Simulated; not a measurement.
**Y2P (CdCl2 type) from its elements: all-electron against pseudopotential results**

```yaml
crystal:
  lattice:
    - [1.93286, -1.11593, 6.15386]
    - [0.00000, 2.23187, 6.15386]
    - [-1.93286, -1.11593, 6.15386]
  atoms:
    - { symbol: P, position: [0.00000, 0.00000, 0.00000] }
    - { symbol: Y, position: [0.24854, 0.24854, 0.24854] }
    - { symbol: Y, position: [0.75146, 0.75146, 0.75146] }
```

The cell comes from a relaxation on PAW files under the same functional, begun from a prototype that needn't be the stable phase.

Computed with an electronic-structure code; functional PBEsol, scalar-relativistic. Settings: a Γ-centred 11×11×11 k mesh, Fermi–Dirac smearing of 0.05 eV, no spin polarisation. Methods: LAPW: all electrons, basis error target 0.5 meV/atom; PAW: frozen-core files, cutoff 420 eV.

The elements are taken as P black P, Y hcp, each relaxed on PAW files under the same functional and computed by the same method as the compound; zero-point and thermal terms are left out. The functional lacks long-range dispersion, which matters for the layered or molecular reference states.

The PAW files were made under PBE.

Task: Give the formation energy by each method, with the residual pressure at this cell and the LAPW gap.

Result: 

```
method  ΔE(formation) (eV/atom)  P at this cell (GPa)  gap (eV)
  LAPW                   -1.088                 -0.01      0.00
   PAW                   -1.089                 -0.01         –
```

Task: Give the LAPW value for one formula unit in kJ/mol.

Result: -1.088 eV/atom × 3 atoms × 96.485 kJ/(mol·eV) = -314.9 kJ/mol, at zero temperature and without zero-point motion.

Task: What Bader charges does the PAW density give?

Result: P1 -2.05 e, Y2 +1.02 e.

Timing: of two timed runs behind this (inputs of 3 atoms), the shorter took 29 s of wall time and the longer 88 s, on one thread of Arm Neoverse V2. Launch command: `dft run input.yaml --threads 1 --pin off --max-ram 3072MiB --backend cpu --events-out ev --progress --plain --runs-dir out`. The hosts were shared, and the program was a development build.
